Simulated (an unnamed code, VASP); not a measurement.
# Au: VASP beside the unnamed code

Contents of INCAR:

```
PREC = Accurate
ENCUT = 600
EDIFF = 1E-6
ISMEAR = -1
SIGMA = 0.1
LREAL = F
LASPH = T
NELM = 100
ALGO = Fast
ISIF = 3
LWAVE = F
LCHARG = F
GGA = RP
IBRION = 2
NSW = 80
EDIFFG = -0.01
```

Contents of KPOINTS:

```
Automatic mesh
0
Gamma
  10 10 10
```

POSCAR

```
Au
1.0
    0.0000000000      2.8394269867      2.8394269867
    2.8394269867      0.0000000000      2.8394269867
    2.8394269867      2.8394269867      0.0000000000
Au
2
Direct
    0.1250000000      0.1250000000      0.1250000000
    0.8750000000      0.8750000000      0.8750000000
```

Input for the unnamed code:

```yaml
crystal:
  lattice:
    - [0.0, 2.8394269867, 2.8394269867]
    - [2.8394269867, 0.0, 2.8394269867]
    - [2.8394269867, 2.8394269867, 0.0]
  atoms:
    - { symbol: Au, position: [0.125, 0.125, 0.125] }
    - { symbol: Au, position: [0.875, 0.875, 0.875] }
hamiltonian:
  xc: rpbe
  pseudopotentials:
    kind: paw
    paw:
      Au: "pseudopotentials/Au.paw"
basis:
  ecutwfc: 420
  fft_grid_basis: typed
kpoints:
  mp_grid: { grid: [10, 10, 10], shift: [0, 0, 0] }
magnetization:
  spin_polarized: false
scf:
  occupations: { method: fermi_dirac, width: 0.1 }
relax:
  max_steps: 60
  f_tol: 0.01
  cell: {}
output:
  write_density: true
  write_potential: true
  elf: true
  volumetric_format: npy
```

The cell was built by a generator and needn't be a form met in nature.

Alike in both runs: task relaxation of cell and atoms; functional RPBE; k mesh 10 × 10 × 10; occupations fermi-dirac, width 0.1 eV; no spin polarisation.

```csv
,VASP,unnamed code
version,VASP 6.6.1,unnamed code
potentials or method,"VASP PAW PBE potentials, release 64 (Au)","plane waves (420 eV) with PAW, scalar-relativistic"
plane-wave cutoff (eV),600,420
valence electrons in the cell,22,38
```

The unnamed code gave:

| Quantity | Value |
| --- | --- |
| relaxed volume (Å³/atom) | 30.74 |
| relaxed cell length with the largest relative difference (Å) | 4.430 |
| energy change over the relaxation (meV/atom) | -517 |

Q: What did VASP give for the same quantities?

A: Relaxed volume (Å³/atom): 30.67; relaxed cell length with the largest relative difference (Å): 4.427; energy change over the relaxation (meV/atom): -510.

The two sets of potentials don't hold the same shells in valence.

Caveats: the volume moved by over 15 %; the PAW data sets were made with another functional, which shifts forces and pressure a little (VASP). The runs have no spin-orbit coupling, so splittings on Au are missing.

Cost of the runs:

- unnamed code: 19 s of wall time on 2 threads of an Arm Neoverse V1, started by `dft run input.yaml --threads 2 --pin off --max-ram 5120MiB --backend cpu --events-out ev --progress --plain --runs-dir out`.

Each run was timed once on a host shared with other jobs, which can slow it. The unnamed code's time covers its whole relaxation, of 9 steps. The unnamed code was a development build.
